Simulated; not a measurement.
Theory: DFT PBE, scalar-relativistic, plane waves, PAW. All cells share a 420 eV cutoff and Γ-centred k meshes spaced about 0.3 Å⁻¹ or finer (0.25 for metals, 2π included). Collinear spin where magnetic atoms keep a moment.

All energies are static (0 K, no zero-point motion).

Two forms of Ca₂Fe₂O were relaxed alike.

A. (ferromagnetic moments up to 2.3 μB)

```xyz
5
Lattice="3.3064 0.0000 0.0000 0.0000 3.3064 0.0000 0.0000 0.0000 8.4119" Properties=species:S:1:pos:R:3 pbc="T T T"
Ca    1.6532    1.6532    5.5925
Ca    0.0000    0.0000    2.6572
Fe    0.0000    1.6532    8.1397
Fe    1.6532    0.0000    8.1397
O     1.6532    1.6532    3.3985
```

B. (no moments)

```xyz
5
Lattice="3.5386 0.0000 0.0000 -1.7693 3.0645 0.0000 0.0000 0.0000 7.9699" Properties=species:S:1:pos:R:3 pbc="T T T"
Ca    1.7693    1.0215    6.6001
Ca    0.0000    2.0430    1.3698
Fe    0.0000    2.0430    4.2016
Fe    1.7693    1.0215    3.7683
O     0.0000    0.0000    0.0000
```

Question: Which is lower in energy, and by how much?

Answer: B is lower, by 91 meV/atom. A has space group P4mm (No. 99), 18.4 Å³/atom and no gap on its mesh; B has space group P-3m1 (No. 164), 17.3 Å³/atom and no gap. Counting Ca or Fe atoms around O (for each partner element, those within 1.25 times its shortest distance or 1.15 times the sum of covalent radii, where it is the nearest in units of that sum or under 1.3), A has O 5 and B has O 6. Their magnetic states differ too. The denser one is the lower, and pressure would at first widen the difference. In A, Ca on its first site has 1 O at 2.19 Å, 4 Fe at 3.04 Å, 4 Ca at 3.31 Å and 4 Ca at 3.75 Å; Fe is surrounded by 4 Fe at 2.34 Å, 2 Ca at 3.04 Å, 4 Fe at 3.31 Å and 2 Ca at 3.36 Å; O has 1 Ca at 2.19 Å and 4 Ca at 2.45 Å; 1 more site not described. In B, Ca is surrounded by 3 O at 2.46 Å, 1 Fe at 2.83 Å, 3 Fe at 3.15 Å and 9 Ca at 3.42–3.54 Å; Fe has 3 Fe at 2.09 Å, 1 Ca at 2.83 Å and 3 Ca at 3.15 Å; O is surrounded by 6 Ca at 2.46 Å. Both come from trial cells of a structure search, whose lowest cell (P2_1/m, 16.7 Å³/atom) lies 153 meV/atom below the lower of the two.

No Hubbard U is applied to the 3d shell of Fe. The magnetic state reached may not be the lowest. Trial moments fell under 0.15 μB along the way in P-3m1; another start might hold them. B has imaginary phonons (to 54i cm⁻¹), so it is a saddle point at this level. Other cells relaxed within their symmetry can be saddle points. Some candidate types were left out of the draw beforehand, so a known form may be missing.

Wall times, where recorded: PBE cell relaxation (4 runs, 5 to 10 atoms), 32 s to 2.8 min each on 1 to 4 threads; PBE phonon run, 2 min on 3 threads. They ran on Intel Xeon 6975P-C (Granite Rapids). Launch command of the longest: `dft run input.yaml --threads 1 --pin off --max-ram 2560MiB --backend cpu --events-out ev --progress --plain --runs-dir out`. This isn't a like-for-like benchmark. The hosts were shared with other jobs. The program was a development build.
